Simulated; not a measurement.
N interstitial in YbMn2Ge2, calculated

All numbers are calculated (PBEsol, collinear spin, no spin-orbit coupling; PAW set soft_2, 420 eV, k-mesh 4×4×2 shifted by half a step), not measured.

The relaxed host crystal (no gap at this level of theory):

```xyz
5
Lattice="-1.9376 1.9376 5.3587 1.9376 -1.9376 5.3587 1.9376 1.9376 -5.3587" Properties=species:S:1:pos:R:3 pbc="T T T"
Yb    0.0000    0.0000    0.0000
Mn    0.0000    1.9376    2.6793
Mn    1.9376    0.0000    2.6793
Ge    0.0000    0.0000    4.0770
Ge    0.0000    0.0000    6.6403
```

Supercell of 20 atoms, rows of the matrix [[-1,1,0],[-1,-1,-2],[-1,-1,0]] times the cell vectors; N interstitial at (0.000, 0.464, 0.536) in fractions of the cell above. Atoms are relaxed at the host's cell, from a start shaken by 0.05 Å near the defect.

Nearest atoms to the added N: relaxed Mn 1.76 Å, Ge 2.11 Å, Ge 2.12 Å, Yb 2.19 Å, Yb 2.19 Å.

```csv
charge,moment of the cell (μB),moment on N (μB),gap of the cell on the mesh (eV)
0,16.14,0.07,0.00
```

Formation energy of the neutral defect: 0.72 eV, taking atoms from and to the elements' standard states (no corrections for gases), so it belongs to those chemical potentials alone.

Relaxed cell at charge 0:

```
YbMn2Ge2 N_i charge 0
1.0
     3.8752   -3.8752    0.0000
    -3.8752   -3.8752    0.0000
     0.0000    0.0000  -10.7174
Yb Mn Ge N
4 8 8 1
Direct
  0.9998 0.9975 0.9891
  0.4992 0.0003 0.4997
  0.4963 0.5009 0.9891
  0.9971 0.4983 0.4997
  0.7484 0.2495 0.2572
  0.2482 0.2491 0.7454
  0.2484 0.7496 0.2510
  0.7479 0.7493 0.7454
  0.2481 0.2493 0.2514
  0.7478 0.2490 0.7426
  0.7481 0.7494 0.2514
  0.2481 0.7493 0.7457
  0.9781 0.4793 0.1144
  0.4972 0.5001 0.6170
  0.5182 0.0193 0.1147
  0.9990 0.9983 0.6170
  0.9991 0.9984 0.3832
  0.5023 0.0034 0.8729
  0.4972 0.5002 0.3832
  0.9936 0.4948 0.8725
  0.2471 0.7483 0.0863
```

Caveats: 4f shell without a U, which puts 4f levels too near the Fermi level; open f or d shells may hold a state above the lowest; small supercell, so energies and levels can be off by tenths of an eV; one random start near the defect, so other minima are possible; the structure is a trial one, which the measured volume doesn't suit well.

Wall times, where recorded: PBEsol single point (20 atoms), 5.6 s; PBEsol cell relaxation (2 runs, 5 atoms), 11 to 20 s each; PBEsol relaxation (21 atoms), 4.2 min. They ran on 8 threads of AMD EPYC 9R45 (Zen 5). Launch command: `dft run input.yaml --threads 8 --pin off --max-ram 14336MiB --backend cpu --events-out ev --progress --plain --runs-dir out`. Each time covers all that its run computed. The machines were shared with other jobs. The program was a development build.
